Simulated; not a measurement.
Method: DFT PBE, scalar-relativistic, plane waves, PAW. Cutoff 420 eV, Γ-centred meshes of about 0.25 Å⁻¹ or finer for metals and 0.3 Å⁻¹ for insulators (2π included), Gaussian smearing. No spin polarisation.

These are static total energies at zero pressure.

Two relaxed structures of Mg3CdSe4:

A.

```
Mg Cd Se
1.0
     6.04330    0.00000    0.00000
     0.00000    6.04330    0.00000
     0.00000    0.00000    6.04330
Mg Cd Se
3 1 4
Direct
  0.00000 0.00000 0.50000
  0.00000 0.50000 0.00000
  0.50000 0.00000 0.00000
  0.50000 0.50000 0.50000
  0.75579 0.75579 0.24421
  0.75579 0.24421 0.75579
  0.24421 0.75579 0.75579
  0.24421 0.24421 0.24421
```

B.

```
Mg Cd Se
1.0
     4.28093    0.00000    0.00000
     0.00000    4.27653    6.03160
     0.00000   -4.27653    6.03160
Mg Cd Se
3 1 4
Direct
  0.00000 0.99922 0.99922
  0.50000 0.99791 0.50192
  0.50000 0.50192 0.99791
  0.00000 0.50076 0.50076
  0.50000 0.36896 0.36896
  0.00000 0.37211 0.88387
  0.00000 0.88387 0.37211
  0.50000 0.87526 0.87526
```

Problem. Which placement of the atoms is lower in energy, and by how much?

Solution. They are level within the accuracy (under 1 meV/atom apart). The two share one framework of sites and differ in which element sits where. A has Mg and Cd ordered on zinc blende sites, space group P-43m (No. 215), 27.6 Å³/atom and a gap of 1.93 eV on its mesh; B has Mg and Cd ordered on zinc blende sites, space group Amm2 (No. 38), 27.6 Å³/atom and a gap of 1.78 eV. Counting Se atoms around Cd and Mg (those within 1.25 times the shortest such distance or 1.15 times the sum of covalent radii, 1.27 where that leaves under three), A and B both have Mg 4, Cd 4. In A, Mg is surrounded by 4 Se at 2.60 Å; Cd has 4 Se at 2.68 Å; Se has 3 Mg at 2.60 Å and 1 Cd at 2.68 Å. In B, Mg on a site of symmetry mm2 has 4 Se at 2.60–2.61 Å; Cd is surrounded by 4 Se at 2.67 Å; around Se on a site of symmetry mm2 lie 2 Mg at 2.59 Å and 2 Cd at 2.67 Å; 3 more sites not described. Both come from trial cells of a structure search.

Kohn–Sham gaps at this level usually fall short of measured ones. With atoms moved at random, A came back. B had no clear such test and can be a saddle point.

Run times: of two of the runs behind this (PBE cell relaxation; inputs of 8 atoms), the shorter took 44 s of wall time and the longer 93 s, on one thread of Intel Xeon Platinum 8559C (Emerald Rapids). Launch command: `dft run input.yaml --threads 1 --pin off --max-ram 2560MiB --backend cpu --events-out ev --progress --plain --runs-dir out`. The hosts were shared, so the times are rough. The program was a development build.
